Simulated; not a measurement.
## Cl started on an O site in α-quartz SiO2, 72 atoms, charge +1

All numbers come from an electronic-structure code (PAW, plane waves, no spin–orbit coupling) at the single k point (¼, ¼, ¼) without its symmetry partners. The atoms were relaxed with PBEsol in a fixed cell; other functionals are single points on those atoms unless said otherwise. The valence top and gap of the host come from its small cell on a dense mesh, with the band extrema sought between the mesh points, lined up by the mean potential, PBEsol gap 5.72 eV, HSE06 gap 7.67 eV, r²SCAN gap 6.49 eV. The charge correction uses an assumed dielectric constant of 4.5.

Relaxed structure:

```xyz
72
Lattice="9.9016 0.0000 0.0000 -4.9508 8.5751 0.0000 0.0000 0.0000 10.8859" Properties=species:S:1:pos:R:3 pbc="T T T"
Si   -2.6551    8.5544    1.7820
Si   -2.6041    8.5620    7.2823
Si   -0.1219    4.2821    1.8068
Si   -0.3340    4.3366    7.3449
Si    2.2599    8.5439    1.8044
Si    2.3575    8.5687    7.2712
Si    4.8982    4.3025    1.7174
Si    4.8344    4.2877    7.2464
Si    8.7162    1.9829    3.5734
Si   -1.1473    1.9900    9.1183
Si    6.2483    6.2999    3.6104
Si    6.2623    6.2952    9.0812
Si    4.0316    1.9037    3.3953
Si    3.8272    2.0253    9.0685
Si    1.2798    6.2918    3.6568
Si    1.2946    6.3036    9.0645
Si    1.3496    2.2900   10.8640
Si    1.0148    2.2207    5.5602
Si   -1.1557    6.5529    0.0106
Si   -1.2139    6.5725    5.4534
Si    6.2889    2.2417    0.0137
Si    6.3193    2.2539    5.4537
Si    3.7536    6.5366   10.8562
Si    3.7884    6.5663    5.4392
O     1.3914    1.1563    1.1496
O     1.3516    1.1296    6.6590
O    -1.0722    5.4309    1.1798
O    -1.2386    5.4923    6.6719
O     6.2356    1.1347    1.2145
O     6.3665    1.1499    6.6279
O     3.8765    5.4003    1.1303
O     3.8829    5.4285    6.5960
O     3.2233    0.5927    3.0074
O     3.2946    0.6381    8.4160
O     0.7987    4.8879    3.0023
O     0.7306    4.9330    8.4021
O     8.1848    0.6002    2.9441
O     8.2779    0.6144    8.4126
O     5.7376    4.8963    2.9689
O     5.7811    4.9042    8.4034
O     2.8298    2.5211   10.2485
O     0.2772    6.7505    4.8498
O     0.2982    6.8159   10.2370
O     7.7693    2.5096    4.7857
O     7.8080    2.3557   10.3737
O     5.2405    6.8107    4.7697
O     5.2172    6.8079   10.2144
O     0.2823    1.6756    4.2508
O     0.3689    1.8098    9.6602
O    -2.1892    6.0696    4.2590
O    -2.1861    6.0506    9.7497
O     5.3574    1.6740    4.2452
O     5.3009    1.7822    9.6986
O     2.7552    6.0671    4.2895
O     2.7550    6.0034    9.6953
O    -1.0611    3.1167    2.4359
O    -1.2505    3.2026    8.0357
O    -3.5972    7.4183    2.4319
O    -3.5467    7.4224    7.9157
O     4.0277    3.0239    2.2641
O     3.8854    3.1443    7.8929
O     1.3120    7.4294    2.4991
O     1.3964    7.4370    7.9084
O     0.8298    3.6735    0.6414
O     0.4863    3.6096    6.1260
O    -1.6658    7.9520    0.6577
O    -1.7099    8.0003    6.0516
O     5.8740    3.7105    0.5739
O     5.7319    3.6394    6.0428
O     3.1750    7.9015    0.6296
O     3.2889    7.9600    6.0897
Cl    2.8767    3.0305    4.8644
```

Chemical potentials μ are those of reference phases of the elements at zero temperature by the same functional (the usual solids, diamond for C, grey Sn, and the molecules H2, N2, O2, F2, Cl2, Br2 and S8).

```tsv
functional	E(defect) − E(host) − Σ nμ + q·E_VBM (eV)	monopole (eV)	alignment (eV)	formation energy at E_F = VBM (eV)	moment (μB)	wall time, shared host
PBEsol	0.83	0.47	0.03	1.33	0 (no spin)	15 s on NVIDIA H100 (relaxation)
HSE06	-0.07	0.47	0.04	0.44	0 (no spin)	21 s on NVIDIA H100
r²SCAN	0.69	0.47	0.04	1.20	0 (no spin)	8.5 s on NVIDIA H100
```

HSE06 one-electron levels near the gap (the ten most localised at most), from the host's valence top, not corrected for the charge's images:

```csv
level (eV),spin,filling,atoms sharing it,element of the atom with most weight
-0.26,both,2.00,34.7,spread
-0.22,both,2.00,29.0,spread
-0.20,both,2.00,25.1,spread
-0.16,both,2.00,30.0,spread
-0.13,both,2.00,24.6,spread
-0.10,both,2.00,30.5,spread
0.00,both,2.00,34.4,spread
0.05,both,2.00,33.3,spread
0.07,both,2.00,33.2,spread
0.12,both,2.00,24.5,spread
```

r²SCAN one-electron levels near the gap (the ten most localised at most), from the host's valence top, not corrected for the charge's images:

| level (eV) | spin | filling | atoms sharing it | element of the atom with most weight |
| --- | --- | --- | --- | --- |
| -0.24 | both | 2.00 | 34.6 | spread |
| -0.20 | both | 2.00 | 29.1 | spread |
| -0.19 | both | 2.00 | 24.7 | spread |
| -0.15 | both | 2.00 | 29.7 | spread |
| -0.12 | both | 2.00 | 24.4 | spread |
| -0.09 | both | 2.00 | 30.5 | spread |
| 0.01 | both | 2.00 | 34.1 | spread |
| 0.06 | both | 2.00 | 33.0 | spread |
| 0.07 | both | 2.00 | 33.1 | spread |
| 0.13 | both | 2.00 | 24.4 | spread |

All elements are taken at their own reference at once; growth conditions shift these energies, within the limits that competing phases set.

One k point and a cell of this size can leave errors of several tenths of an eV in such numbers.
